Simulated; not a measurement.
**Electrostatic potentials at the F nuclei in KNaThF₆**

Cell: an entry of the Crystallography Open Database (COD), its atoms then relaxed with PBE in this cell.

Space group P-3 (No. 147); a = 6.3073, c = 7.8907 Å, γ = 120.00°.

| site | Wyckoff | site symmetry | x | y | z |
| --- | --- | --- | --- | --- | --- |
| K | 2d | 3.. | 0.3333 | 0.6667 | 0.6090 |
| Na | 2c | 3.. | 0.0000 | 0.0000 | 0.2347 |
| Th | 2d | 3.. | 0.3333 | 0.6667 | 0.1237 |
| F7 | 6g | 1 | 0.1061 | 0.3817 | 0.3253 |
| F13 | 6g | 1 | 0.3876 | 0.3106 | 0.0983 |

One atom of each set is listed.

Level of theory: DFT, r2SCAN, plane waves and PAW, scalar-relativistic, 500 eV cutoff, Γ-centred 4×4×3 k-points, Fermi–Dirac smearing 0.02 eV.

The potential at a nucleus is that of all electrons and the other nuclei. A higher potential binds the core electrons more strongly, so differences between sites of one element are the initial-state part of core-level shifts.

**Question.** Rank the F sites by the potential at the nucleus, lowest first, and give each against the lowest.
A. F13: 2 Th at 2.44 Å, 1 Na at 2.49 Å, 1 K at 2.86 Å
B. F7: 1 Na at 2.27 Å, 1 Th at 2.29 Å, 2 K at 2.68–2.78 Å

**Answer.** B (0.00 V), A (0.49 V).

Run time: a run of the calculation behind this (18 atoms in its input) took 58 s of wall time on one thread of Arm Neoverse V1. Launch command: `dft run input.yaml --threads 1 --pin off --max-ram 3072MiB --backend cpu --events-out ev --progress --plain --runs-dir out`. The host was shared, so the time is rough. The program was a development build.
